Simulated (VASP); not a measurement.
Here is a VASP 6.6.1 calculation.

File INCAR:

```
ALGO = Normal
EDIFF = 1E-8
ENCUT = 520
GGA = PE
ISIF = 2
ISMEAR = -1
LASPH = True
LCHARG = False
LEFG = True
LREAL = False
LWAVE = False
NBANDS = 18
NELM = 100
PREC = Accurate
SIGMA = 0.03
```

File KPOINTS:

```
k-points
0
Gamma
  10 10 10
```

The input POSCAR:

```
La
1.0
    0.0000000000      3.3607769720      3.3607769720
    3.3607769720      0.0000000000      3.3607769720
    3.3607769720      3.3607769720      0.0000000000
La
2
Direct
    0.0000000000      0.0000000000      0.0000000000
    0.2500000000      0.2500000000      0.2500000000
```

Potentials or basis: VASP PAW PBE potentials, release 64 (La).

The run is started by

```bash
$ cat potpaw_PBE.64/La/POTCAR > POTCAR
$ mpirun -np 1 vasp_std > vasp.out
```

Problem. Predict the pressure.

Solution. -0.9 GPa.

Problem. What does it give for the band gap on the k mesh?

Solution. None (metal or under the smearing width).

Electric field gradients, principal values (V/Å²):
| atom | Vxx | Vyy | Vzz |
| --- | --- | --- | --- |
| 1 La | 0.000 | 0.000 | 0.001 |
| 2 La | 0.000 | 0.000 | 0.001 |

The run has no spin-orbit coupling, so splittings on La are missing.

Run time: the VASP run behind this (2 atoms in its input) took 45 s of wall time on one MPI rank of Intel Xeon 6975P-C (Granite Rapids). The host was shared, so the time is rough.
